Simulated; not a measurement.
# ScC (rocksalt): other levels of theory at one geometry

The task here is to estimate one member of a computed series from the others.

Method: DFT at several levels, plane waves, PAW.

1 further run of the same task is left out (it didn't finish).

## The starting structure

The structure is cubic, space group Fm-3m (No. 225). Conventional cell: a = 4.681 Å, b = 4.681 Å, c = 4.681 Å, α = 90.00°, β = 90.00°, γ = 90.00°. Sc (site symmetry m-3m) has 6 C at 2.34 Å as nearest neighbours. C (site symmetry m-3m) is surrounded by 6 Sc at 2.34 Å.

Coordinates:

```
CELL_PARAMETERS angstrom
0.00000 2.34040 2.34040
2.34040 0.00000 2.34040
2.34040 2.34040 0.00000
ATOMIC_POSITIONS crystal
Sc 0.50000 0.50000 0.50000
C 0.00000 0.00000 0.00000
```

This cell comes from an earlier session at PBE: 12.819 Å³/atom at 0.01 GPa, on a 12×12×12 mesh, no gap.

Levels to run: PBE+SOC; r²SCAN; PBEsol; LDA; HSE06. Hardware: 2 threads of Intel Xeon Platinum 8488C (Sapphire Rapids), shared host.

Set-up of the first run:

input.yaml

```yaml
crystal:
  lattice:
    - [0.0, 2.3403956552, 2.3403956552]
    - [2.3403956552, 0.0, 2.3403956552]
    - [2.3403956552, 2.3403956552, 0.0]
  atoms:
    - { symbol: Sc, position: [0.5, 0.5, 0.5] }
    - { symbol: C, position: [0.0, 0.0, 0.0] }
basis:
  ecutwfc: 420
  ecutrho_ratio: 4
kpoints:
  mp_grid: { grid: [12, 12, 12] }
hamiltonian:
  xc: pbe
scf:
  occupations: { method: gaussian, width: 0.05 }
output:
  forces: true
  stress: true
  eigenvalues: true
  populations: true
  dos: { projected: true, de: 0.02 }
  write_density: true
  write_potential: true
  elf: true
  volumetric_format: npy
magnetization:
  noncollinear: true
  spin_orbit: true
```

On the command line:

```
dft run input.yaml --threads 2 --pin off --max-ram 2662MiB --backend cpu --events-out ev --progress --plain --runs-dir out
```

Steps of the session up to this table: PBE+SOC; r²SCAN; PBEsol; LDA; HSE06.

One of the session's tables, all rows but one given; the rest of the session is left out.

| level | pressure (GPa) |
| --- | --- |
| PBE | 0.0 |
| LDA | ? |
| PBEsol | -4.7 |
| PBE+SOC | 0.0 |
| r²SCAN | -0.2 |
| HSE06 | -1.0 |

Estimate the missing values for LDA.

The run gave: pressure (GPa): -9.0. In the column «pressure (GPa)» it is the lowest.

The pressure runs from -9.0 GPa (LDA) to 0.0 GPa (PBE); a negative pressure means that level wants a smaller cell, a positive one a larger cell. Total energies of different levels have different zeros and can't be compared.

To keep in mind: Warnings in the runs' records: filled band counts differ across k points, stress scf threshold loose, stress exchange threshold loose.

Wall-clock times with 2 atoms in the input: LDA single point, 0.85 s; PBEsol single point, 0.96 s; r2SCAN single point, 2.1 s; PBE single point with spin-orbit coupling, 4.6 s; PBE single point, 7.5 s; HSE06 single point, 31 s. They ran on 2 threads of Intel Xeon Platinum 8488C (Sapphire Rapids). The times give a sense of scale, and aren't a controlled comparison. The machines were shared with other jobs. The program was a development build.
